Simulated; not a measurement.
## Harmonic thermodynamics of BaLiF₃

These are results of DFT PBE, scalar-relativistic, plane waves, PAW, not measurements. Settings: 420 eV plane-wave cutoff, Γ-centred 6×6×6 mesh, fixed occupations. No spin polarisation. Phonons by linear response, acoustic sum rule imposed.

Equilibrium structure at this level:
```
CELL_PARAMETERS angstrom
4.03573 0.00000 0.00000
0.00000 4.03573 0.00000
0.00000 0.00000 4.03573
ATOMIC_POSITIONS crystal
Ba 0.00000 0.00000 0.00000
Li 0.50000 0.50000 0.50000
F 0.00000 0.50000 0.50000
F 0.50000 0.00000 0.50000
F 0.50000 0.50000 0.00000
```

The structure comes from a generated guess, relaxed at this level; another structure or a mixture of phases may lie lower. Spin–orbit coupling is left out, which matters for heavy elements. The q mesh is coarse, so values between its points are rough.

Force constants from linear response on a 2×2×2 q mesh, interpolated to a fine mesh.

Phonon density of states, in bins of 10 cm⁻¹:
(bin centre (cm⁻¹), share of modes (%)): (5, 0.0), (15, 0.0), (25, 0.1), (35, 0.2), (45, 0.6), (55, 2.5), (65, 4.1), (75, 3.3), (85, 3.5), (95, 4.7), (105, 3.6), (115, 4.0), (125, 3.2), (135, 2.9), (145, 2.4), (155, 2.6), (165, 1.8), (175, 1.8), (185, 2.6), (195, 2.5), (205, 3.3), (215, 1.7), (225, 2.2), (235, 2.1), (245, 2.5), (255, 3.5), (265, 2.9), (275, 3.0), (285, 2.8), (295, 2.2), (305, 0.9), (315, 1.1), (325, 1.4), (335, 1.8), (345, 4.3), (355, 3.0), (365, 2.1), (375, 1.7), (385, 1.5), (395, 1.5), (405, 1.7), (415, 1.1), (425, 1.1), (435, 1.1), (445, 1.1), (455, 1.2), (465, 1.0), (475, 0.0)

(1) Give the zero-point energy per atom.

(2) How large are the vibrational entropy and heat capacity at 300 K?

(3) Tabulate them against temperature.

## Answers

(1) 41.5 meV.

(2) S = 3.46 k_B and C_V = 2.68 k_B per atom, 89 % of the Dulong–Petit value.

(3)
```tsv
T (K)	F_vib (meV/atom)	S (k_B/atom)	C_V (k_B/atom)
100	38.1	1.07	1.50
200	22.8	2.43	2.37
300	-2.8	3.46	2.68
400	-36.2	4.25	2.81
500	-75.6	4.88	2.87
600	-120.0	5.41	2.91
700	-168.7	5.86	2.93
800	-220.9	6.26	2.95
900	-276.3	6.60	2.96
1000	-334.6	6.92	2.97
```

The PBE phonon run behind this took 4.1 min on one thread of Arm Neoverse V2, with a peak memory of 0.76 GiB. The command was `dft run input.yaml --threads 1 --pin off --max-ram 2048MiB --backend cpu --events-out ev --progress --plain --runs-dir out`. The host was shared with other jobs. The program was a development build.
